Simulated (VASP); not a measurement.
Wanted: the native input for a VASP 6.6.1 run.

| Quantity | Value |
| --- | --- |
| Task | single point |
| Functional | optB86b-vdW |
| Potentials or basis | VASP PAW PBE potentials, release 64 (W_sv, H) |
| Cutoff | 400 eV |
| k mesh | 5 × 6 × 1 |
| Occupations | methfessel-paxton, width 0.1 eV |
| Spin | no spin polarisation |
| Further INCAR settings | LREAL = Auto; ALGO = Fast; EDIFF = 1e-06; NBANDS = 126; ISYM = 0 |

The structure of HW16 lies in POSCAR:

```
HW16
1.0
    6.3200000000      0.0000000000      0.0000000000
    3.1600000000      4.4689148571      0.0000000000
    0.0000000000      0.0000000000     23.2033722856
W H
16 1
Direct
    0.7500000000      0.5000000000      0.1077000000
    0.2500000000      0.5000000000      0.1077000000
    0.7500000000      0.0000000000      0.1077000000
    0.2500000000      0.0000000000      0.1077000000
    0.0000000000      0.0000000000      0.2040000000
    0.5000000000      0.0000000000      0.2040000000
    0.0000000000      0.5000000000      0.2040000000
    0.5000000000      0.5000000000      0.2040000000
    0.7506000000      0.4995000000      0.3008000000
    0.2504000000      0.4995000000      0.3008000000
    0.7506000000      0.9985000000      0.3005000000
    0.2499000000      0.9998000000      0.3008000000
    0.9995000000      0.9948000000      0.3953000000
    0.5050000000      0.9954000000      0.3953000000
    0.9990000000      0.5020000000      0.3948000000
    0.5016000000      0.4972000000      0.3940000000
    0.1785000000      0.1435000000      0.4409000000
```

The cell was built by a generator and needn't be a form met in nature.

One way to write it, as run:

INCAR

```
PREC = Accurate
ENCUT = 400
EDIFF = 1E-6
ISMEAR = 1
SIGMA = 0.1
LREAL = Auto
LASPH = True
NELM = 80
ALGO = Fast
ISIF = 2
LWAVE = False
LCHARG = False
GGA = MK
LUSE_VDW = True
AGGAC = 0.0
PARAM1 = 0.1234
PARAM2 = 1.0
NBANDS = 126
ISYM = 0
```

KPOINTS

```
Automatic mesh
0
Gamma
  5 6 1
```

Potentials or basis: VASP PAW PBE potentials, release 64 (W_sv, H).

The run is started by

```sh
$ cat potpaw_PBE.64/W_sv/POTCAR potpaw_PBE.64/H/POTCAR > POTCAR
$ mpirun -np 4 vasp_std > vasp.out
```

It gave:

```json
{"Largest force": "0.592 eV/Å", "Band gap on the k mesh": "none (metal or under the smearing width)"}
```

Caveat: the PAW data sets were made with another functional, which shifts forces and pressure a little.

Run time: 14 min on 4 MPI ranks on Intel(R) Xeon(R) Platinum 8559C (Emerald Rapids) (shared host), peak memory 0.65 GiB a rank.
